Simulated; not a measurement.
**AlCu5: from a guess to a relaxed structure**

Where does this trial cell of AlCu5 go when cell and atoms are let free?

Program: an electronic-structure code. Level of theory: DFT PBE, scalar-relativistic, plane waves, PAW. These are calculated values, not measurements.

## (1) The system as given

Symmetry: Pmmm, No. 47, orthorhombic system. Conventional cell: a = 2.655 Å, b = 3.576 Å, c = 7.835 Å, α = 90.00°, β = 90.00°, γ = 90.00°. Al (site symmetry mmm) is surrounded by 10 Cu at 2.60 to 2.64 Å and 2 Al at 2.66 Å. Cu (site symmetry mm2) is surrounded by 8 Cu at 2.58 to 2.67 Å and 4 Al at 2.60 Å. Cu (site symmetry mm2) has 11 Cu at 2.57 to 2.66 Å and 1 Al at 2.64 Å in its first shell of neighbours. Around Cu (site symmetry mmm) lie 12 Cu at 2.57 to 2.66 Å.

As a file:

```xyz
6
Lattice="2.6553 0.0000 0.0000 0.0000 3.5755 0.0000 0.0000 0.0000 7.8353" Properties=species:S:1:pos:R:3 pbc="T T T"
Al    1.3277    1.7878    0.0000
Cu    0.0000    0.0000    6.5000
Cu    0.0000    0.0000    1.3352
Cu    1.3277    1.7878    2.6350
Cu    0.0000    0.0000    3.9176
Cu    1.3277    1.7878    5.2002
```

The start is the relaxed end of an invented cell (made as: elements ordered on the sites of the Ta type, Cu/Al on Ta (Pmmm, No. 47)), taken up again for a closer look.

## (2) A first look at the guess

Input file input.yaml:

```yaml
crystal:
  lattice:
    - [2.65534, 0.0, 0.0]
    - [0.0, 3.575513, 0.0]
    - [0.0, 0.0, 7.835256]
  atoms:
    - { symbol: Al, position: [0.5, 0.5, 0.0] }
    - { symbol: Cu, position: [0.0, 0.0, 0.829586] }
    - { symbol: Cu, position: [0.0, 0.0, 0.170414] }
    - { symbol: Cu, position: [0.5, 0.5, 0.336306] }
    - { symbol: Cu, position: [0.0, 0.0, 0.5] }
    - { symbol: Cu, position: [0.5, 0.5, 0.663694] }
basis:
  ecutwfc: 420
kpoints:
  mp_grid: { grid: [6, 6, 2] }
hamiltonian:
  xc: pbe
scf:
  occupations: { method: gaussian, width: 0.1 }
  lower_state_search: "off"
output:
  forces: true
  stress: true
  eigenvalues: true
```

Command:

```bash
> dft run input.yaml --threads 4 --pin off --max-ram 8192MiB --backend cpu --events-out ev --progress --plain --runs-dir out
```

Further runs follow: full relaxation.

What does the calculation give? Wanted: conventional cell; volume; energy over the elements; gap on the mesh.

The runs gave:

| quantity | value |
| --- | --- |
| symmetry at the end (tolerance 0.05 Å) | space group Pmmm (No. 47) |
| conventional cell | a = 2.667 Å, b = 3.549 Å, c = 7.859 Å, α = 90.00°, β = 90.00°, γ = 90.00° |
| volume | 12.40 Å³/atom |
| energy over the elements | -0.09 eV/atom |
| gap on the mesh | none (metal) |

What this shows: The space group Pmmm (No. 47) is kept, at nearly the size of the first guess. A negative formation energy is needed for stability but isn't enough; other structures and compounds were not set against it here. No finished test with a distortion of lower symmetry is shown, so the end may be a saddle point.

Wall times with 6 atoms in the input, where recorded: PBE single point, 1.3 s; PBE cell relaxation, 38 s. They ran on 4 threads of Intel Xeon 6975P-C (Granite Rapids). This isn't a like-for-like benchmark. The hosts were shared, so the times are rough. The program was a development build.
